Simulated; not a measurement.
# CeNiC2-type ThCoC2

Method: PBE, scalar-relativistic; collinear spin; PAW, 420 eV, 10×10×10 k-mesh, Gaussian smearing of 0.05 eV; PAW files: the program's generated set soft_2.

```xyz
4
Lattice="3.8245 0.0000 0.0000 0.0000 2.2746 3.0341 0.0000 -2.2746 3.0341" Properties=species:S:1:pos:R:3 pbc="T T T"
Th    0.0000    0.0000    0.0160
Co    1.9122    0.0000    2.4124
C     1.9122   -0.7085    4.2557
C     1.9122    0.7085    4.2557
```

This is a trial structure made by placing the elements on a prototype's sites, so it needn't be the stable form.

Magnetic state: non-magnetic, site spin moments none.

Task: Which orbitals carry the states at the Fermi level, and how many states are there?

Result: Within 0.1 eV of it: Co 3d 36 %, Th 6d 28 %, C 2p 21 % (shares among the projected shells). The density of states at the Fermi level is about 2.1 states/eV per cell, averaged over 0.3 eV.

Density of states (tetrahedra, averaged over 0.4 eV; states/eV per cell of 4 atoms; energy in eV from the Fermi level):

```
E (eV)  DOS
 -7.65  0.2
 -7.25  0.3
 -6.85  0.6
 -6.45  1.0
 -6.05  1.3
 -5.65  3.2
 -5.25  2.9
 -4.85  3.2
 -4.45  2.1
 -4.05  0.3
 -3.65  0.1
 -3.25  2.4
 -2.85  3.3
 -2.45  4.0
 -2.05  3.8
 -1.65  4.3
 -1.25  4.4
 -0.85  2.7
 -0.45  1.4
 -0.05  2.0
  0.35  1.8
  0.75  2.4
  1.15  3.2
  1.55  3.5
  1.95  4.8
  2.35  5.5
  2.75  9.3
  3.15  7.6
  3.55  3.3
  3.95  3.6
  4.35  3.6
  4.75  2.4
  5.15  1.7
  5.55  1.8
  5.95  2.9
```

The calculation's cell holds 37 valence electrons, an odd number. Without magnetic order each band takes two, so one stays part-filled and the crystal must be a metal. (Only strong correlation, outside this picture, could make a Mott insulator of it.)

No spin–orbit coupling, a notable omission for heavy elements.

The run behind this (4 atoms in its input, 2 SCF iterations) needed 4.5 min on 2 threads of Arm Neoverse N1. Command: `dft run input.yaml --threads 2 --pin off --max-ram 3072MiB --backend cpu --events-out ev --progress --plain --runs-dir out`. The host was shared with other jobs. The program was a development build.
